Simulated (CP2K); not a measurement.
## SnGe under changes of volume

One of the cells (24.417 Å³/atom); the others are scaled copies at fixed shape and fractional positions:

```
Sn Ge
1.0
     4.10277    0.00000    0.00000
     2.05139    3.55311    0.00000
     2.05139    1.18437    3.34990
Sn Ge
1 1
Direct
  0.50000 0.50000 0.50000
  0.00000 0.00000 0.00000
```

The cell was built by a generator and needn't be a form met in nature.

```yaml
Program: CP2K 2026.2
Functional: PBE
Potentials_or_basis: POTENTIAL_UZH Sn GTH-PBE-q4, Ge GTH-PBE-q4; TZVP-MOLOPT-PBE-GTH basis
Density_cutoff: 6123 eV
k_mesh: 8 × 8 × 8
Occupations: fermi-dirac, width 0.05 eV
Spin: no spin polarisation
```

```csv
volume (Å³/atom),energy over the lowest point (meV/atom),pressure (GPa)
22.952,27.62,5.2
23.440,14.23,3.6
23.928,5.48,2.2
24.417,0.89,0.9
24.905,0.00,-0.2
25.393,2.42,-1.3
25.882,?,?
```

Task: What does the run at 25.882 Å³/atom give?

Result: Energy over the lowest point 7.79 meV/atom; pressure -2.2 GPa.

Worked out: A Birch-Murnaghan fit of order 3 (a polynomial in V^(-2/3)) to the other rows has its minimum at 24.78 Å³/atom with B0 = V·E''(V) = 57 GPa and B' = 4.8. It gives 7.80 meV/atom at 25.882 Å³/atom, against the run's 7.79, and -dE/dV = -2.2 GPa, against -2.2.

Energies are extrapolated to zero smearing.

Caveats: the basis of atomic orbitals isn't converged, which shifts pressures, moduli and gaps.

Timing: 7 timed runs behind this (PBE single point; inputs of 2 atoms) took 19 to 22 s of wall time each (median 21 s), on one thread of Arm Neoverse V2. Launch command: `OMP_NUM_THREADS=1 cp2k.psmp -i snge_eos.inp -o snge_eos.out`. The hosts were shared, so the times are rough.
